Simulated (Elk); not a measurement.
A run of Elk 11.2.3 (patched build) is set up as follows.

File elk.in:

```
tasks
  0
  21

xctype
  22

rgkmax
  10.0

gmaxvr
  20.0

lmaxapw
  10

lmaxo
  8

nrmtscf
  1.5

nxlo
  2

lorbcnd
  .true.

nempty
  8

epspot
  1e-06

epsengy
  1e-05

maxscl
  120

stype
  3

swidth
  0.001837466

tforce
  .true.

plot1d
  6 80
  0.0 0.0 0.0
  0.0 0.5 0.0
  0.5 0.5 0.0
  0.0 0.0 0.0
  0.5 0.5 0.5
  0.0 0.5 0.0

sppath
  './'

avec
  6.72589485463 0.00000000000 0.00000000000
  0.00000000000 6.72589485463 0.00000000000
  0.00000000000 0.00000000000 6.72589485463

atoms
  2
  'Pt.in'
  1
  0.0000000000 0.0000000000 0.0000000000   0.000 0.000 0.000
  'Te.in'
  1
  0.5000000000 0.5000000000 0.5000000000   0.000 0.000 0.000

ngridk
  6 6 6
```

Contents of Pt.in:

```
 'Pt'                                       : spsymb
 'platinum'                                 : spname
  -78.0000                                  : spzn
   355605.4401                              : spmass
  0.226455E-06    2.8000    42.0382    700    : rminsp, rmt, rmaxsp, nrmt
  22                                        : nstsp
   1   0   1   2.00000  T                   : nsp, lsp, ksp, occsp, spcore
   2   0   1   2.00000  T
   2   1   1   2.00000  T
   2   1   2   4.00000  T
   3   0   1   2.00000  T
   3   1   1   2.00000  T
   3   1   2   4.00000  T
   3   2   2   4.00000  T
   3   2   3   6.00000  T
   4   0   1   2.00000  T
   4   1   1   2.00000  T
   4   1   2   4.00000  T
   4   2   2   4.00000  T
   4   2   3   6.00000  T
   4   3   3   6.00000  F
   4   3   4   8.00000  F
   5   0   1   2.00000  T
   5   1   1   2.00000  F
   5   1   2   4.00000  F
   5   2   2   4.00000  F
   5   2   3   5.00000  F
   6   0   1   1.00000  F
   1                                        : apword
    0.1500   0  F                           : apwe0, apwdm, apwve
   0                                        : nlx
   7                                        : nlorb
   0   2                                    : lorbl, lorbord
    0.1500   0  F                           : lorbe0, lorbdm, lorbve
    0.1500   1  F
   1   2                                    : lorbl, lorbord
    0.1500   0  F                           : lorbe0, lorbdm, lorbve
    0.1500   1  F
   2   2                                    : lorbl, lorbord
    0.1500   0  F                           : lorbe0, lorbdm, lorbve
    0.1500   1  F
   3   2                                    : lorbl, lorbord
    0.1500   0  F                           : lorbe0, lorbdm, lorbve
    0.1500   1  F
   3   2                                    : lorbl, lorbord
    0.1500   0  F                           : lorbe0, lorbdm, lorbve
   -2.5235   0  T
   1   2                                    : lorbl, lorbord
    0.1500   0  F                           : lorbe0, lorbdm, lorbve
   -1.9151   0  T
   2   2                                    : lorbl, lorbord
    0.1500   0  F                           : lorbe0, lorbdm, lorbve
   -0.2143   0  T
```

Contents of Te.in:

```
 'Te'                                       : spsymb
 'tellurium'                                : spname
  -52.0000                                  : spzn
   232600.5708                              : spmass
  0.277350E-06    2.6000    40.9670    600    : rminsp, rmt, rmaxsp, nrmt
  17                                        : nstsp
   1   0   1   2.00000  T                   : nsp, lsp, ksp, occsp, spcore
   2   0   1   2.00000  T
   2   1   1   2.00000  T
   2   1   2   4.00000  T
   3   0   1   2.00000  T
   3   1   1   2.00000  T
   3   1   2   4.00000  T
   3   2   2   4.00000  T
   3   2   3   6.00000  T
   4   0   1   2.00000  T
   4   1   1   2.00000  T
   4   1   2   4.00000  T
   4   2   2   4.00000  F
   4   2   3   6.00000  F
   5   0   1   2.00000  F
   5   1   1   2.00000  F
   5   1   2   2.00000  F
   1                                        : apword
    0.1500   0  F                           : apwe0, apwdm, apwve
   0                                        : nlx
   5                                        : nlorb
   0   2                                    : lorbl, lorbord
    0.1500   0  F                           : lorbe0, lorbdm, lorbve
    0.1500   1  F
   1   2                                    : lorbl, lorbord
    0.1500   0  F                           : lorbe0, lorbdm, lorbve
    0.1500   1  F
   2   2                                    : lorbl, lorbord
    0.1500   0  F                           : lorbe0, lorbdm, lorbve
    0.1500   1  F
   2   2                                    : lorbl, lorbord
    0.1500   0  F                           : lorbe0, lorbdm, lorbve
   -1.5022   0  T
   0   2                                    : lorbl, lorbord
    0.1500   0  F                           : lorbe0, lorbdm, lorbve
   -0.5594   0  T
```

Potentials or basis: APW+lo converged.

The run is started by

```sh
$ OMP_NUM_THREADS=2 elk
```

Q: Predict the density of states at the Fermi level.

A: 0.97 states/eV per cell.

Q: Estimate the band gap along the path.

A: None (metal or under the smearing width).

Levels at the corners of the path, in eV from the Fermi level:
| point | band 20 | band 21 | band 22 | band 23 | band 24 | band 25 | band 26 | band 27 |
| --- | --- | --- | --- | --- | --- | --- | --- | --- |
| Γ | -2.07 | -2.07 | -1.11 | -1.11 | -1.11 | -0.04 | 6.84 | 6.84 |
| X | -3.25 | -2.02 | -1.35 | 2.08 | 2.08 | 4.28 | 4.85 | 5.61 |
| M | -2.62 | -2.62 | -1.82 | -1.37 | -0.26 | 0.71 | 7.92 | 7.92 |
| Γ | -2.07 | -2.07 | -1.11 | -1.11 | -1.11 | -0.04 | 6.84 | 6.84 |
| R | -1.33 | -1.33 | 1.01 | 1.01 | 1.01 | 1.49 | 1.49 | 1.49 |
| X | -3.25 | -2.02 | -1.35 | 2.08 | 2.08 | 4.28 | 4.85 | 5.61 |

Caveat: spin-orbit coupling is left out, which moves the levels of the heavy elements; some core charge leaks from the spheres.

Run time: the PBEsol band structure behind this (2 atoms in its input) took 35 s (wall time) on 2 threads of Arm Neoverse V1. The host was shared with other jobs.
